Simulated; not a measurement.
Level of theory: DFT PBE, scalar-relativistic, plane waves, PAW. Settings: cutoff 420 eV, Γ-centred meshes spaced at most about 0.3 Å⁻¹, and about 0.25 Å⁻¹ or finer for metals (2π included), Gaussian smearing. No spin polarisation.

These are static total energies at zero pressure.

Two forms of Ge3Te2O were relaxed alike.

A.

```yaml
crystal:
  lattice:
    - [-2.05717, 2.11333, 8.48799]
    - [2.05717, -2.11333, 8.48799]
    - [2.05717, 2.11333, -8.48799]
  atoms:
    - { symbol: Ge, position: [0.62844, 0.62844, 0.00000] }
    - { symbol: Ge, position: [0.77008, 0.27008, 0.50000] }
    - { symbol: Ge, position: [0.47222, 0.47222, 0.00000] }
    - { symbol: Te, position: [0.24745, 0.74745, 0.50000] }
    - { symbol: Te, position: [0.97334, 0.97334, 0.00000] }
    - { symbol: O, position: [0.65847, 0.15847, 0.50000] }
```

B.

```yaml
crystal:
  lattice:
    - [2.25774, 1.30351, 9.88182]
    - [-2.25774, 1.30351, 9.88182]
    - [0.00000, -2.60701, 9.88182]
  atoms:
    - { symbol: Ge, position: [0.00000, 0.00000, 0.00000] }
    - { symbol: Ge, position: [0.43855, 0.43855, 0.43855] }
    - { symbol: Ge, position: [0.56145, 0.56145, 0.56145] }
    - { symbol: Te, position: [0.72192, 0.72192, 0.72192] }
    - { symbol: Te, position: [0.27808, 0.27808, 0.27808] }
    - { symbol: O, position: [0.50000, 0.50000, 0.50000] }
```

Problem. Which is lower in energy, and by how much?

Solution. B is lower, by 37 meV/atom. A has space group Imm2 (No. 44), 24.6 Å³/atom and no gap on its mesh; B has space group R-3m (No. 166), 29.1 Å³/atom and no gap. Counting Ge or Te atoms around O (for each partner element, those within 1.25 times its shortest distance or 1.15 times the sum of covalent radii, where it is the nearest in units of that sum or under 1.3), A has O 3 and B has O 2. Both come from invented guesses. The lowest form computed isn't among them: it has space group P4/nmm (No. 129), 26.6 Å³/atom and lies 45 meV/atom below the best shown.

Weakly bound directions are ill-defined at this level, which has no dispersion term (Imm2), and this can change margins and order among such cells. Spin–orbit coupling, which can matter for Te, is left out. The zero gap of Imm2, R-3m may come from the functional, which often closes small gaps. Cells relaxed within their symmetry can be saddle points. Some candidate types were left out of the draw beforehand, so a known form may be missing.
